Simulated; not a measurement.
# MgCd5O6 and its competing phases

Level of theory: DFT PBE, scalar-relativistic, plane waves, PAW. All cells share a 420 eV cutoff and Γ-centred k meshes spaced at most about 0.3 Å⁻¹ (about 0.25 or finer for metals, 2π included). No spin polarisation.

Energies over the elements count from the elements' standard structures at the same level (O₂ as a molecule), with no fitted energy shifts.

These are static total energies at zero pressure.

The competitors are the elements and 14 reference phases of this chemical system (from databases or known types, among them CdO, CdO2, Mg15Cd, Mg2Cd, Mg3Cd, Mg5Cd, Mg7Cd, MgCd), relaxed at the same level; other known phases may be missing.

The candidate was reached from: Mg and Cd ordered on rock salt sites.

Space group P4/mmm (No. 123). a = 3.329 Å, b = 3.329 Å, c = 14.107 Å, α = 90.00°, β = 90.00°, γ = 90.00°
```json
{"atom": "Mg", "site": "1d", "symmetry": "4/mmm", "x": "0.5000", "y": "0.5000", "z": "0.5000"}
{"atom": "Cd", "site": "2g", "symmetry": "4mm", "x": "0.0000", "y": "0.0000", "z": "0.6603"}
{"atom": "Cd", "site": "2h", "symmetry": "4mm", "x": "0.5000", "y": "0.5000", "z": "0.8277"}
{"atom": "Cd", "site": "1a", "symmetry": "4/mmm", "x": "0.0000", "y": "0.0000", "z": "0.0000"}
{"atom": "O", "site": "2g", "symmetry": "4mm", "x": "0.0000", "y": "0.0000", "z": "0.8292"}
{"atom": "O", "site": "1c", "symmetry": "4/mmm", "x": "0.5000", "y": "0.5000", "z": "0.0000"}
{"atom": "O", "site": "2h", "symmetry": "4mm", "x": "0.5000", "y": "0.5000", "z": "0.3475"}
{"atom": "O", "site": "1b", "symmetry": "4/mmm", "x": "0.0000", "y": "0.0000", "z": "0.5000"}
```

The lowest competing mixture at this composition:

```
phase      space group             source  share of atoms  ΔE_f (eV/atom)
  CdO  Fm-3m (No. 225)      textbook type          0.8333          -1.010
  MgO  Fm-3m (No. 225)  Materials Project          0.1667          -2.685
```

Question: What are the hull's energy here, the candidate's formation energy and its margin?

Answer: The hull lies at -1.289 eV/atom, the weighted sum of the last column. The candidate has -1.243 eV/atom, which is 46 meV/atom above it. The candidate matches no cell in the subsets of the Crystallography Open Database and the Materials Project at hand. Such a margin is small enough for a metastable phase. Whether it is a true minimum wasn't tested by phonons.
